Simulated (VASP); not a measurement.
# Settings for C: ion-clamped dielectric tensor

C, Fd-3m (no. 227), 2 atoms in the cell. PBE, ion-clamped dielectric tensor and Born charges; PAW potentials C (PBE set). VASP 6.6.1.

Wanted: ion-clamped dielectric constant, mean within 1 %; Born charges within 0.02 e.

Geometry: relaxed with this functional.

POSCAR:
```
C
1.0
    0.0000000000      1.7854889786      1.7854889786
    1.7854889786      0.0000000000      1.7854889786
    1.7854889786      1.7854889786      0.0000000000
C
2
Direct
    0.7500000000      0.7500000000      0.7500000000
    0.5000000000      0.5000000000      0.5000000000
```

The series start from k mesh: 12x12x12; Plane-wave cutoff (eV): 520; SCF threshold (eV): 1e-8; Bands in all (NBANDS): default; Projectors in real space: False. Each series keeps the choices made before it, and each single choice may use up half of a tolerance.

## k mesh

| k mesh | Ion-clamped dielectric constant, mean | Born charges, largest deviation (e) | SCF iterations | Time (s) |
|---|---|---|---|---|
| 6x6x6 | 6.154 | 0.000 | 83 | 7.6 |
| 8x8x8 | 5.911 | 0.000 | 82 | 10 |
| 10x10x10 | 5.864 | 0.000 | 86 | 14 |
| 12x12x12 | 5.856 | 0.000 | 82 | 27 |
| 14x14x14 (reference) | 5.854 | 0.000 | 92 | 28 |

Chosen: 10x10x10, the loosest value from which every tighter one stays within half of the tolerance.

## Plane-wave cutoff (eV)

| Plane-wave cutoff (eV) | Ion-clamped dielectric constant, mean | Born charges, largest deviation (e) | SCF iterations | Time (s) |
|---|---|---|---|---|
| 320 | 5.852 | 0.000 | 86 | 6.6 |
| 400 | 5.866 | 0.000 | 87 | 6.8 |
| 460 | 5.863 | 0.000 | 82 | 13 |
| 520 | 5.864 | 0.000 | 86 | 14 |
| 640 (reference) | 5.863 | 0.000 | 87 | 18 |

Chosen: 320.

## SCF threshold (eV)

| SCF threshold (eV) | Ion-clamped dielectric constant, mean | Born charges, largest deviation (e) | SCF iterations | Time (s) |
|---|---|---|---|---|
| 0.0001 | 5.852 | 0.000 | 52 | 4.9 |
| 1e-5 | 5.852 | 0.000 | 60 | 6.0 |
| 1e-6 | 5.852 | 0.000 | 67 | 5.6 |
| 1e-7 | 5.852 | 0.000 | 73 | 6.2 |
| 1e-8 (reference) | 5.852 | 0.000 | 86 | 6.6 |

Chosen: 0.0001.

## Empty bands

| Empty bands | Ion-clamped dielectric constant, mean | Born charges, largest deviation (e) | SCF iterations | Time (s) |
|---|---|---|---|---|
| default | 5.852 | 0.000 | 52 | 4.9 |
| one | 5.852 | 0.000 | 54 | 4.0 |
| many | 5.852 | 0.000 | 51 | 7.5 |

Chosen: default; no other choice that stays within half of the tolerance saves 30 % of the time.

## Projectors in real space

| Projectors in real space | Ion-clamped dielectric constant, mean | Born charges, largest deviation (e) | SCF iterations | Time (s) |
|---|---|---|---|---|
| False | 5.852 | 0.000 | 52 | 4.9 |
| Auto | 5.852 | 0.000 | 52 | 12 |

Chosen: False.

## All choices together

| Input | Ion-clamped dielectric constant, mean | Born charges, largest deviation (e) | Time (s) |
|---|---|---|---|
| program defaults, k mesh 8x8x8 (naive) | 5.886 | 0.000 | 2.5 |
| chosen settings | 5.852 | 0.000 | 4.9 |
| reference settings throughout | 5.853 | 0.000 | 29 |

The tolerance is met.

## The input

INCAR:
```
  PREC = Accurate
  ENCUT = 320
  EDIFF = 1E-4
  ISMEAR = 0
  SIGMA = 0.02
  LREAL = F
  LASPH = T
  ALGO = Normal
  NELM = 120
  LWAVE = F
  LCHARG = F
  GGA = PE
  LEPSILON = T
  KPAR = 2
```

KPOINTS:
```
Automatic mesh
0
Gamma
  10 10 10
  0 0 0
```

Commands:
```
cat potpaw_PBE.64/C/POTCAR > POTCAR
mpirun -np 2 vasp_std > vasp.out
```

The naive input happens to agree within the tolerance here, in 2.5 s.

Limits: differences of forces, stresses or dipoles magnify SCF noise, so a threshold of 1e-7 eV is safer than a looser one that happens to pass; the cell was relaxed beforehand at a higher cutoff and on a dense mesh; whether these settings would do for relaxing it wasn't tried.

The chosen input took VASP 6.6.1 4.9 s on 2 cores (Intel Xeon 6975P-C (Granite Rapids)), a shared host.

## An input that fails: finite fields on a mesh without the zone centre

VASP's message: Your generating k-point grid is not commensurate with the symmetry of the lattice. This does not sit well in combination with the PEAD routines, sorry ... Suggested SOLUTIONS: ) If not already the case, use automatic k-point generation, ) and/or shift your grid to Gamma (G) (e.g. required for hexagonal, fcc, and fcc-orthorhombic lattices). ) and/or set KBLOWUP = ….

k mesh: 12 × 12 × 12 becomes 8 × 8 × 8.

Changes against the starting input:
```
- LEPSILON = True
- KPAR = 2
+ KPAR = 1
+ LCALCEPS = True
(KPOINTS)
-Gamma
-  12 12 12
+Monkhorst-Pack
+  8 8 8
```
